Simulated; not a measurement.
# From the elastic tensor of CdO2 to moduli and sound speeds

Method: DFT PBE, scalar-relativistic, plane waves, PAW. Settings: 420 eV plane-wave cutoff, Γ-centred 6×6×6 mesh, fixed occupations. No spin polarisation.

Space group Pa-3 (No. 205), cubic, a = 5.390 Å. Cd is surrounded by 6 O at 2.34 Å; around O lie 1 O at 1.50 Å and 3 Cd at 2.34 Å.

It was reached by relaxing an invented guess, and it needn't be the stable form of this composition.

Relaxed-ion constants (GPa, on the Cartesian axes of the calculation):
C11 = 155.3, C12 = 79.6, C13 = 79.6, C22 = 155.3, C23 = 79.6, C33 = 155.3, C44 = 34.9, C55 = 34.9, C66 = 34.9 GPa; the others vanish.

Density 6.126 g/cm³; 12 atoms in 156.58 Å³.

With S = C⁻¹: B_V = (C11+C22+C33+2(C12+C13+C23))/9, G_V = (C11+C22+C33−C12−C13−C23+3(C44+C55+C66))/15, 1/B_R = S11+S22+S33+2(S12+S13+S23), 15/G_R = 4(S11+S22+S33−S12−S13−S23)+3(S44+S55+S66); Hill is their mean. Then v_l = √((B+4G/3)/ρ), v_t = √(G/ρ), v_m = [(2/v_t³+1/v_l³)/3]^(−1/3) and Θ = (ħ/k_B)·v_m·(6π²n/V)^(1/3) for n atoms in the volume V; E = 9BG/(3B+G), ν = (3B−2G)/(2(3B+G)) and A^U = 5G_V/G_R + B_V/B_R − 6.

| Item | Value |
| --- | --- |
| Bulk modulus, Voigt / Reuss / Hill | 104.8 / 104.8 / 104.8 GPa |
| Shear modulus, Voigt / Reuss / Hill | 36.1 / 36.0 / 36.0 GPa |
| Young's modulus | 97 GPa |
| Poisson ratio | 0.346 |
| Pugh ratio B/G | 2.91 (over 1.75, the rule of thumb for ductile) |
| Universal anisotropy index | 0.01 |
| Longitudinal and transverse sound speeds | 4996 and 2426 m/s |
| Debye temperature from the mean sound speed | 345 K |

The PBE elastic-constant run behind this (12 atoms in its input) took 4.7 min of wall time on one thread of AMD EPYC 9R45 (Zen 5), with a peak memory of 1 GiB. The command was `dft run input.yaml --threads 1 --pin off --max-ram 2560MiB --backend cpu --events-out ev --progress --plain --runs-dir out`. The host was shared, and the program was a development build.
